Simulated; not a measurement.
A strain series on WSeTe (Janus 2H monolayer) with HSE06; the unstrained cell is the r2SCAN minimum. No spin polarisation. The prototype was imposed, so other structures may be more stable.

Input of the unstrained run:
```yaml
crystal:
  lattice:
    - [3.434222436, 0.0, 0.0]
    - [-1.717111218, 2.9741238718, 0.0]
    - [0.0, 0.0, 31.4682406024]
  atoms:
    - { symbol: W, position: [0.3333333333, 0.6666666667, 0.2885919664] }
    - { symbol: Se, position: [0.6666666667, 0.3333333333, 0.339664588] }
    - { symbol: Te, position: [0.6666666667, 0.3333333333, 0.2297513763] }
  periodic: [true, true, false]
kpoints:
  mp_grid: { grid: [6, 6, 1] }
  band_path:
    path: [[0.0, 0.0, 0.0], [0.5, 0.0, 0.0], [0.3333333333, 0.3333333333, 0.0]]
    npoints: 1
hamiltonian:
  xc: hse06
scf:
  occupations: { method: fixed }
  n_extra_bands: 4
output:
  forces: true
  stress: true
  eigenvalues: true
```

Its main results, and the levels near the gap at the points of the path (eV from the Fermi energy, bands numbered from 0, names kept under strain):
```
Crystal: 3 atoms, lattice volume = 321.410 Å³
Basis set: ecut = 420 eV, 6273 PW (Γ)
Symmetry: 6 space group operations
Space group: P3m1 (ITA 156)
k-points: 7 of 36 (time reversal used)
Free energy (F): -22841.586510 eV
Fermi energy:    -5.300234 eV
--- Forces (eV/Å), atoms counted from 1 ---
  atom   1  W       0.00000      0.00000    -0.03433
  atom   2  Se      0.00000      0.00000    -0.17531
  atom   3  Te      0.00000      0.00000      0.20955
--- 2D stress c σ (N/m, compression-positive) ---
       -1.694139       0.000000       0.000000
        0.000000      -1.694139       0.000000
        0.000000       0.000000       0.000000
  P = ½ c Tr σ = -1.6941 N/m
```
```tsv
point	band_20	band_21	band_22	band_23	band_24	band_25
Γ	-1.067	-1.067	-0.192	3.466	3.466	4.261
M	-2.221	-1.072	-0.829	2.632	2.896	3.882
K	-3.654	-2.340	0.000	1.752	3.057	3.918
```

Another run changes these blocks:
```yaml
crystal:
  lattice:
    - [3.2968535386, 0.0, 0.0]
    - [-1.6484267693, 2.855158917, 0.0]
    - [0.0, 0.0, 31.4682406024]
  atoms:
    - { symbol: W, position: [0.3333333333, 0.6666666667, 0.28869395] }
    - { symbol: Se, position: [0.6666666667, 0.3333333333, 0.3413392544] }
    - { symbol: Te, position: [0.6666666667, 0.3333333333, 0.2279747263] }
  periodic: [true, true, false]
kpoints:
  mp_grid: { grid: [6, 6, 1] }
  band_path:
    path:
      - [0.0, 0.0, 0.0]
      - [0.5, 0.0, 0.0]
      - [0.3333333333, 0.3333333333, 0.0]
      - [0.184896, 0.1875, 0.0]
    npoints: 1
```

```
Crystal: 3 atoms, lattice volume = 296.212 Å³
Basis set: ecut = 420 eV, 5877 PW (Γ)
Symmetry: 6 space group operations
Space group: P3m1 (ITA 156)
k-points: 7 of 36 (time reversal used)
Free energy (F): -22841.506167 eV
Fermi energy:    -5.204944 eV
--- Forces (eV/Å), atoms counted from 1 ---
  atom   1  W       0.00000      0.00000    -0.04536
  atom   2  Se      0.00000      0.00000    -0.19717
  atom   3  Te      0.00000      0.00000      0.24255
--- 2D stress c σ (N/m, compression-positive) ---
        4.409450       0.000000       0.000000
        0.000000       4.409450       0.000000
        0.000000       0.000000       0.000000
  P = ½ c Tr σ = 4.4095 N/m
```
```tsv
point	band_20	band_21	band_22	band_23	band_24	band_25
Γ	-0.618	-0.618	-0.618	3.861	3.861	4.274
M	-2.533	-1.181	-0.310	2.911	3.251	4.408
K	-3.864	-2.563	0.000	2.399	2.863	4.222
(0.185,0.188,0)	-2.296	-1.668	-0.470	1.836	3.202	3.403
```

Problem. Which strain is this, and what did it do?

Solution. In-plane biaxial -4.0 %, atoms relaxed again. HSE06: the gap goes from 1.752 to 1.836 eV (+0.084 eV); it turns from direct (K) to indirect (K → Γ–K (0.56)).

Another run changes these blocks:
```yaml
crystal:
  lattice:
    - [3.434222436, 0.0, 0.0]
    - [-1.717111218, 3.1228300654, 0.0]
    - [0.0, 0.0, 31.4682406024]
  atoms:
    - { symbol: W, position: [0.3352882785, 0.6705765571, 0.2885475163] }
    - { symbol: Se, position: [0.6657329705, 0.331465941, 0.3386880029] }
    - { symbol: Te, position: [0.6656454176, 0.3312908353, 0.2307724115] }
  periodic: [true, true, false]
kpoints:
  mp_grid: { grid: [6, 6, 1] }
  band_path:
    path:
      - [0.0, 0.0, 0.0]
      - [0.5, 0.0, 0.0]
      - [0.3333333333, 0.3333333333, 0.0]
      - [0.317708, 0.341146, 0.0]
    npoints: 1
output:
  forces: true
  stress: true
  eigenvalues: true
  write_density: true
  write_potential: true
  elf: true
  volumetric_format: npy
```

```
Crystal: 3 atoms, lattice volume = 337.481 Å³
Basis set: ecut = 420 eV, 6523 PW (Γ)
Symmetry: 2 space group operations
Space group: Cm (ITA 8)
k-points: 13 of 36 (time reversal used)
Free energy (F): -22841.466467 eV
Fermi energy:    -5.342510 eV
--- Forces (eV/Å), atoms counted from 1 ---
  atom   1  W       0.00000    -0.02742    -0.03503
  atom   2  Se      0.00000      0.01231    -0.16593
  atom   3  Te      0.00000      0.01510      0.20097
--- 2D stress c σ (N/m, compression-positive) ---
       -2.518946       0.000000       0.000000
        0.000000      -6.300443       0.000000
        0.000000       0.000000       0.000000
  P = ½ c Tr σ = -4.4097 N/m
```
```tsv
point	band_20	band_21	band_22	band_23	band_24	band_25
Γ	-1.473	-1.113	0.000	3.077	3.416	3.674
M	-1.958	-1.311	-0.942	2.208	2.787	3.755
K	-3.506	-2.195	-0.045	1.399	3.127	3.676
(0.318,0.341,0)	-3.492	-2.205	-0.045	1.392	3.123	3.649
```

Problem. Which strain is this, and what did it do?

Solution. Uniaxial +5.0 % along y, other directions held, atoms relaxed again. HSE06: the gap goes from 1.752 to 1.392 eV (-0.360 eV); it turns from direct (K) to indirect (Γ → (0.318, 0.341, 0)).

Another run changes these blocks:
```yaml
crystal:
  lattice:
    - [3.3311957629, 0.0, 0.0]
    - [-1.6655978815, 2.8849001557, 0.0]
    - [0.0, 0.0, 31.4682406024]
  atoms:
    - { symbol: W, position: [0.3333333333, 0.6666666667, 0.2886673611] }
    - { symbol: Se, position: [0.6666666667, 0.3333333333, 0.3409064889] }
    - { symbol: Te, position: [0.6666666667, 0.3333333333, 0.2284340807] }
  periodic: [true, true, false]
kpoints:
  mp_grid: { grid: [6, 6, 1] }
  band_path:
    path:
      - [0.0, 0.0, 0.0]
      - [0.5, 0.0, 0.0]
      - [0.3333333333, 0.3333333333, 0.0]
      - [0.184896, 0.1875, 0.0]
    npoints: 1
```

```
Crystal: 3 atoms, lattice volume = 302.415 Å³
Basis set: ecut = 420 eV, 5985 PW (Γ)
Symmetry: 6 space group operations
Space group: P3m1 (ITA 156)
k-points: 7 of 36 (time reversal used)
Free energy (F): -22841.555696 eV
Fermi energy:    -5.221475 eV
--- Forces (eV/Å), atoms counted from 1 ---
  atom   1  W       0.00000      0.00000    -0.04299
  atom   2  Se      0.00000      0.00000    -0.18997
  atom   3  Te      0.00000      0.00000      0.23300
--- 2D stress c σ (N/m, compression-positive) ---
        2.671211       0.000000       0.000000
        0.000000       2.671211       0.000000
        0.000000       0.000000       0.000000
  P = ½ c Tr σ = 2.6712 N/m
```
```tsv
point	band_20	band_21	band_22	band_23	band_24	band_25
Γ	-0.749	-0.749	-0.509	3.747	3.747	4.301
M	-2.463	-1.163	-0.453	2.930	3.075	4.264
K	-3.874	-2.518	0.000	2.220	2.910	4.149
(0.185,0.188,0)	-2.317	-1.667	-0.528	1.868	3.093	3.350
```

Problem. Which strain is this, and what did it do?

Solution. In-plane biaxial -3.0 %, atoms relaxed again. HSE06: the gap goes from 1.752 to 1.868 eV (+0.116 eV); it turns from direct (K) to indirect (K → Γ–K (0.56)).

In-plane biaxial -1.5 %. The input changes in these blocks:
```yaml
crystal:
  lattice:
    - [3.3827090995, 0.0, 0.0]
    - [-1.6913545497, 2.9295120138, 0.0]
    - [0.0, 0.0, 31.4682406024]
  atoms:
    - { symbol: W, position: [0.3333333333, 0.6666666667, 0.2886290074] }
    - { symbol: Se, position: [0.6666666667, 0.3333333333, 0.340274437] }
    - { symbol: Te, position: [0.6666666667, 0.3333333333, 0.2291044863] }
  periodic: [true, true, false]
kpoints:
  mp_grid: { grid: [6, 6, 1] }
  band_path:
    path:
      - [0.0, 0.0, 0.0]
      - [0.5, 0.0, 0.0]
      - [0.3333333333, 0.3333333333, 0.0]
      - [0.184896, 0.1875, 0.0]
    npoints: 1
```

```
Crystal: 3 atoms, lattice volume = 311.840 Å³
Basis set: ecut = 420 eV, 6129 PW (Γ)
Symmetry: 6 space group operations
Space group: P3m1 (ITA 156)
k-points: 7 of 36 (time reversal used)
Free energy (F): -22841.591874 eV
Fermi energy:    -5.255410 eV
--- Forces (eV/Å), atoms counted from 1 ---
  atom   1  W       0.00000      0.00000    -0.03914
  atom   2  Se      0.00000      0.00000    -0.18157
  atom   3  Te      0.00000      0.00000      0.22063
--- 2D stress c σ (N/m, compression-positive) ---
        0.344528       0.000000       0.000000
        0.000000       0.344528       0.000000
        0.000000       0.000000       0.000000
  P = ½ c Tr σ = 0.3445 N/m
```
```tsv
point	band_20	band_21	band_22	band_23	band_24	band_25
Γ	-0.921	-0.921	-0.349	3.595	3.595	4.342
M	-2.347	-1.124	-0.651	2.838	2.937	4.049
K	-3.767	-2.437	0.000	1.973	2.982	4.035
(0.185,0.188,0)	-2.345	-1.646	-0.597	1.918	2.945	3.280
```

HSE06: the gap goes from 1.752 to 1.918 eV (+0.166 eV); it turns from direct (K) to indirect (K → Γ–K (0.56)).

No spin-orbit coupling is included; it can move band edges with weight on the heavy atoms by tenths of an eV.

The meshes of the hybrids are coarse, so their gaps aren't converged to the digits shown.

Run times: 5 timed runs behind this (HSE06 single point; inputs of 3 atoms) took 85 s to 4.3 min of wall time each (median 1.7 min), on 4 threads of Arm Neoverse V2. Launch command: `dft run input.yaml --threads 4 --pin off --max-ram 5529MiB --backend cpu --events-out ev --progress --plain --runs-dir out`. The hosts were shared, so the times are rough. The program was a development build.
